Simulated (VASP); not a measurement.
# GeH₄S: constrained RPA: how the levels kept from screening move one pair's Coulomb integrals

GeH₄S, molecule in box, 6 atoms in the cell. PBE, constrained RPA for the effective Coulomb interaction; PAW potentials S_GW, Ge_d_GW, H_GW (PBE set).

Room added around the molecule (Å): 8; Target states: HOMO and LUMO; Empty bands asked for: 392; Cutoff of the response function (eV): 80.

## Input

INCAR.step1:
```
ENCUT = 420 ; PREC = Accurate
ISMEAR = -1 ; SIGMA = 0.02
LASPH = True ; EDIFF = 1E-7
GGA = PE ; ALGO = Normal
NELM = 150 ; LWAVE = True
LCHARG = False
```

INCAR.step2, as INCAR.step1 but for:
```
- NELM = 150
+ NELM = 40
+ NELMIN = 12
+ NBANDS = 404
+ LOPTICS = True
```

INCAR.step3:
```
ENCUT = 420 ; PREC = Accurate
ISMEAR = -1 ; SIGMA = 0.02
LASPH = True ; GGA = PE
ALGO = CRPA ; NBANDS = 404
ENCUTGW = 80 ; PRECFOCK = Fast
LOCALIZED_BASIS = BLOCH ; LWAVE = False
LCHARG = False ; NTARGET_STATES = 12 13
```

INCAR.step4, as INCAR.step3 but for:
```
+ NCRPA_BANDS = 12 13
```

INCAR.step5 to INCAR.step6 change the same tag again: NCRPA_BANDS = 11 12 13 14, 10 11 12 13 14 15.

KPOINTS:
```
k-points
0
Gamma
  1 1 1
```

POSCAR:
```
GeH4S
1.0
   10.5100000000      0.0000000000      0.0000000000
    0.0000000000     11.8200000000      0.0000000000
    0.0000000000      0.0000000000     10.5000000000
S Ge H
1 1 4
Direct
    0.6194576600      0.4188621000      0.6190904700
    0.5220837300      0.5558248800      0.5113952400
    0.5938725100      0.3383375600      0.5325761900
    0.3805423400      0.5274661600      0.4935571400
    0.5854139000      0.5728214900      0.3809095300
    0.5379162800      0.6616624400      0.5942142800
```

Commands (each step's output is kept before the next begins):
```
cat potpaw_PBE.64/S_GW/POTCAR potpaw_PBE.64/Ge_d_GW/POTCAR potpaw_PBE.64/H_GW/POTCAR > POTCAR
cp INCAR.step1 INCAR
mpirun -np 4 vasp_std > vasp.out
cp INCAR.step2 INCAR
mpirun -np 4 vasp_std > vasp.out
cp INCAR.step3 INCAR
mpirun -np 4 vasp_std > vasp.out
rm WFULL*.tmp
cp INCAR.step4 INCAR
mpirun -np 4 vasp_std > vasp.out
rm WFULL*.tmp
cp INCAR.step5 INCAR
mpirun -np 4 vasp_std > vasp.out
rm WFULL*.tmp
cp INCAR.step6 INCAR
mpirun -np 4 vasp_std > vasp.out
```

## Result

- Smallest screened Coulomb mean in the table (eV): 6.00
- Largest (eV): 6.09

The same integrals with different levels kept from screening:

| Transitions left out of the screening | Number of target states | Screened Coulomb mean (eV) | Screened exchange between states (eV) | Bare exchange between states (eV) |
|---|---|---|---|---|
| nothing | 2 | 6.00 | 0.13 | 0.20 |
| HOMO and LUMO (bands 12 to 13) | 2 | 6.00 | 0.14 | 0.20 |
| HOMO-1 to LUMO+1 (bands 11 to 14) | 2 | 6.06 | 0.14 | 0.20 |
| HOMO-2 to LUMO+2 (bands 10 to 15) | 2 | 6.09 | 0.14 | 0.20 |

Target levels:

| Band | Energy (eV) | Occupation |
|---|---|---|
| 12 | -5.79 | 1.00 |
| 13 | -0.98 | 0.00 |

VASP 6.6.1 took 198 s on 4 cores (Intel Xeon Platinum 8259CL @ 2.50GHz (Skylake/Cascade Lake)), a shared host.
